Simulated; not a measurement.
BaMg3F8 (fluorite sites, Cmmm): zone-centre phonons and dielectric response

Perturbation theory with PBEsol on the PBEsol cell, ground state and force constants on a 4×4×6 mesh. Simulation only: spin-unpolarised, and no claim that this is the phase found in nature.

The symmetry is Cmmm (No. 65, orthorhombic); a = 7.734 Å, b = 11.061 Å, c = 3.429 Å in the conventional setting, 12.22 Å³ an atom. Mg is surrounded by 8 F at 2.08–2.36 Å; F is surrounded by 2 Mg at 2.12 Å and 2 Ba at 2.55 Å; F is surrounded by 4 Mg at 2.08–2.50 Å; Mg is surrounded by 8 F at 2.12–2.50 Å; F is surrounded by 3 Mg at 2.13–2.36 Å and 1 Ba at 2.54 Å; Ba is surrounded by 8 F at 2.54–2.55 Å.

```xyz
12
Lattice="3.8670 -5.5304 0.0000 3.8670 5.5304 0.0000 0.0000 0.0000 3.4291" Properties=species:S:1:pos:R:3 pbc="T T T"
Mg    0.0000    0.0000    0.0000
F     3.8670    1.8897    1.7145
F     3.8670    4.3513    1.7145
Mg    1.9335   -2.7652    1.7145
F     5.9151   -1.5104    0.0000
F     5.9151    1.5104    0.0000
Mg    1.9335    2.7652    1.7145
F     1.8189   -1.5104    0.0000
F     1.8189    1.5104    0.0000
Ba    3.8670    0.0000    0.0000
F     3.8670   -4.3513    1.7145
F     3.8670   -1.8897    1.7145
```

Optical modes without the longitudinal term (negative means imaginary):
```
ω (cm⁻¹)  degeneracy  IR intensity, summed over the level ((D/Å)²/amu)
    -115           1                                              0.01
     -99           1                                              0.22
     -81           1                                              0.00
     -40           1                                             13.57
      87           1                                              0.50
     109           1                                              2.08
     118           1                                              0.00
     151           1                                              0.01
     172           1                                              0.00
     178           1                                             17.54
     203           1                                              0.61
     212           1                                              2.34
     233           1                                              0.79
     238           1                                              0.00
     256           1                                             19.67
     264           1                                              7.83
     275           1                                              0.00
     275           1                                              0.00
     281           1                                              0.00
     288           1                                              3.67
     294           1                                              0.00
     323           1                                              4.67
     327           1                                              0.00
     332           1                                              0.00
     339           1                                              2.65
     342           1                                              0.00
     352           1                                              0.00
     364           1                                              0.00
     365           1                                              4.25
     371           1                                              1.36
     405           1                                              0.16
     443           1                                              0.16
     457           1                                              0.00
```

4 optical levels at Γ are imaginary (115i, 99i, 81i, 40i cm⁻¹, printed negative), so this structure is unstable at this level. Of the real levels 16 are infrared active, the strongest at 256 cm⁻¹.

The clamped-ion dielectric constant comes out as 2.32, 2.38 and 2.31 along x, y and z. Born charges, averaged over directions: Mg +2.13 to +2.19, F -1.19 to -1.09, Ba +2.63 e. The program notes that the ground state's band table doesn't vouch for all the bands that the response reads.

For comparison, on the r2SCAN cell the mean ε∞ is 2.21 with r2SCAN (ground state on 4×4×6; least gap 5.39 eV in its run on 4×4×8 and the special points).

The runs are scalar-relativistic, without spin-orbit coupling.

Cost: 7 timed runs behind this took 21 to 73 s of wall time each (median 31 s), on one NVIDIA H100 GPU, with 2 threads of AMD EPYC 7R13 (Zen 3). For example: r2SCAN relaxation (12 atoms), 21 s; PBE band structure (12 atoms), 23 s; r2SCAN single point (12 atoms), 26 s; PBEsol relaxation (12 atoms), 31 s; PBE relaxation (12 atoms), 44 s; PBEsol phonon run, 65 s. The times give a sense of scale, and aren't a controlled comparison. The hosts were shared, so the times are rough. The program was a development build.
